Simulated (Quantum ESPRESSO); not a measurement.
## NiO in Quantum ESPRESSO: the effect of functional

The system is NiO.

```
Ni O
1.0
     2.50462    0.00000    0.00000
     0.00000    2.50462    0.00000
     0.00000    0.00000    2.50462
Ni O
1 1
Direct
  0.00000 0.00000 0.00000
  0.50000 0.50000 0.50000
```

Measurements of this composition are mostly on another form, of space group No. 225.

Alike in all runs:

* Program: Quantum ESPRESSO 7.5
* Task: single point
* Potentials or basis: PseudoDojo 0.4 SR PBEsol stringent
* Cutoff: 1415 eV
* Density cutoff: 5660 eV
* k mesh: 7 × 7 × 7
* Occupations: gaussian, width 0.05 eV
* Spin: collinear spin, ferromagnetic start
* Starting moments: [2.0, 0.0] μB
* Hubbard terms: Ni d U = 6 eV

One run gave: pressure 15.9 GPa. Which functional did it use?
A. revPBE
B. LDA
C. RPBE
D. PW91
E. PBEsol

B.

| functional | pressure (GPa) |
| --- | --- |
| LDA | 15.9 |
| PBEsol | 22.1 |
| revPBE | 42.0 |
| RPBE | 43.9 |
| PW91 | 36.5 |

Caveats: a cell with one magnetic atom can't hold antiferromagnetic order, which such compounds often take; the potentials were made for another functional, which shifts forces and pressure (some runs); the pressure on the cell as given is tens of GPa (some runs).

Runs at the PBE level aren't shown here.

Wall time of the runs with 2 atoms in the input: LDA+U single point, 16 s; RPBE+U single point, 18 s; revPBE+U single point, 20 s; PW91+U single point, 21 s; PBEsol+U single point, 35 s. They ran on 2 MPI ranks of Intel Xeon Platinum 8175M (Skylake/Cascade Lake). Each time covers all that its run computed. The hosts were shared with other jobs.
